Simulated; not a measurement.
**AgCl: a single-point run**

Wanted: a converged single-point run for AgCl, and a check of what comes out. The structure is shown as the input types it. The cell is built on a prototype (zincblende) and needn't be the phase found in nature.

Method: density functional or hybrid calculation with the settings of its input, plane waves (as first typed).

2 further runs of the same task are left out: 2 that didn't finish.

### Step 1. Starting point

The structure is cubic, space group F-43m (No. 216). The conventional cell has a = 5.986 Å, b = 5.986 Å, c = 5.986 Å, α = 90.00°, β = 90.00°, γ = 90.00°. Ag (site symmetry -43m) is surrounded by 4 Cl at 2.59 Å. Around Cl (site symmetry -43m) lie 4 Ag at 2.59 Å.

As a file:

```cif
data_structure
_symmetry_space_group_name_H-M 'F-43m'
_symmetry_Int_Tables_number 216
_cell_length_a 5.9865
_cell_length_b 5.9865
_cell_length_c 5.9865
_cell_angle_alpha 90.000
_cell_angle_beta 90.000
_cell_angle_gamma 90.000
_cell_volume 214.54
loop_
_atom_site_label
_atom_site_type_symbol
_atom_site_symmetry_multiplicity
_atom_site_Wyckoff_symbol
_atom_site_fract_x
_atom_site_fract_y
_atom_site_fract_z
_atom_site_occupancy
Ag1 Ag 4 a 0.00000 0.00000 0.00000 1
Cl1 Cl 4 d 0.25000 0.25000 0.75000 1
```

### Step 2. The calculation

input.yaml reads:

```yaml
crystal:
  lattice:
    - [0.0, 2.9932461729, 2.9932461729]
    - [2.9932461729, 0.0, 2.9932461729]
    - [2.9932461729, 2.9932461729, 0.0]
  atoms:
    - { symbol: Ag, position: [0.0, 0.0, 0.0] }
    - { symbol: Cl, position: [0.25, 0.25, 0.25] }
kpoints:
  mp_grid: { grid: [4, 4, 4] }
hamiltonian:
  xc: hse06
scf:
  occupations: { method: fixed }
  n_extra_bands: 4
  max_iter: 69
output:
  forces: true
  stress: true
  eigenvalues: true
basis:
  ecutwfc: 120
```

The run is started by

```console
> dft run input.yaml --threads 4 --pin off --max-ram 3686MiB --backend cpu --events-out ev --progress --plain --runs-dir out
```

Q: Will this input give a usable result? If not, why, and what should change?

The program finished normally, with warnings (cutoff below recommended, metallic iterate, stress exchange threshold loose). Its log warns: «basis.ecutwfc = 120 eV is below the records' recommended 420 eV ...»

The suspect setting: basis.ecutwfc is 120. The cutoff lies far under what these potentials need. The potentials' recommended cutoff is 420 eV.

To check: delete basis.ecutwfc (the default then holds).

Run times: of two timed runs behind this (inputs of 2 atoms), the shorter needed 1.9 s of wall time and the longer 5.2 s, on 4 threads of Arm Neoverse V1. Of these: HSE06 single point, 5.2 s. The hosts were shared, so the times are rough. The program was a development build.
